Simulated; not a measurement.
Computed with DFT PBE, scalar-relativistic, plane waves, PAW. Each cell gets a short relaxation within its symmetry: 420 eV, a coarse mesh through Γ, smearing of 0.2 eV, at most 16 steps to 0.08 eV/Å and 0.8 GPa. No spin polarisation. Energies are free energies per atom, good to about 0.1 eV/atom between metallic cells, end volumes are rough, and groups of ends are read at 0.1 Å.

Two trial cells of Si2Sn5, not yet relaxed:

A.

Space group F-43m (No. 216). a = 9.319 Å, b = 9.319 Å, c = 9.319 Å, α = 90.00°, β = 90.00°, γ = 90.00°
| atom | site | symmetry | x | y | z |
| --- | --- | --- | --- | --- | --- |
| Si | 4a | -43m | 0.0000 | 0.0000 | 0.0000 |
| Si | 4d | -43m | 0.2500 | 0.2500 | 0.7500 |
| Sn | 16e | .3m | 0.1094 | 0.3906 | 0.1094 |
| Sn | 4c | -43m | 0.2500 | 0.2500 | 0.2500 |

B.

Space group F-43m (No. 216). a = 9.173 Å, b = 9.173 Å, c = 9.173 Å, α = 90.00°, β = 90.00°, γ = 90.00°
| atom | site | symmetry | x | y | z |
| --- | --- | --- | --- | --- | --- |
| Si | 4c | -43m | 0.2500 | 0.2500 | 0.2500 |
| Si | 4a | -43m | 0.0000 | 0.0000 | 0.0000 |
| Sn | 16e | .3m | 0.3865 | 0.1135 | 0.8865 |
| Sn | 4d | -43m | 0.2500 | 0.2500 | 0.7500 |

Question: Compare their energies before and after the relaxation.

Answer: As given, A is lower by 0.60 eV/atom. Relaxed, both fall into the same structure. A goes from F-43m at 28.9 Å³/atom to F-43m at 40.5 Å³/atom and gains 0.82 eV/atom. B goes from F-43m at 27.6 Å³/atom to F-43m at 39.6 Å³/atom and gains 1.41 eV/atom. The closest pair in A goes from Sn–Sn at 2.27 Å to Sn–Sn at 2.72 Å. The closest pair in B goes from Sn–Sn at 2.17 Å to Sn–Sn at 2.69 Å. At the end, in A: around Si on its first site lie 16 Sn at 4.43–4.51 Å and 4 Si at 4.51 Å (long against covalent radii, as for large ions); around Si on its second site lie 12 Sn at 4.27 Å and 4 Si at 4.51 Å (long against covalent radii, as for large ions); Sn on a site of symmetry 3m has 1 Sn at 2.72 Å, 3 Sn at 2.93 Å, 6 Si at 4.27–4.43 Å and 3 Sn at 4.45 Å; 1 more site not described. The lowest end among all the guesses of this search lies 1.10 eV/atom under the better of the two.

Cost: of two of the runs behind this (PBE cell relaxation; inputs of 7 atoms), the shorter took 24 s of wall time and the longer 35 s, on one thread of Intel Xeon Platinum 8259CL (Skylake/Cascade Lake). Launch command: `dft run input.yaml --threads 1 --pin off --max-ram 2560MiB --backend cpu --events-out ev --progress --plain --runs-dir out`. The hosts were shared, so the times are rough. The program was a development build.
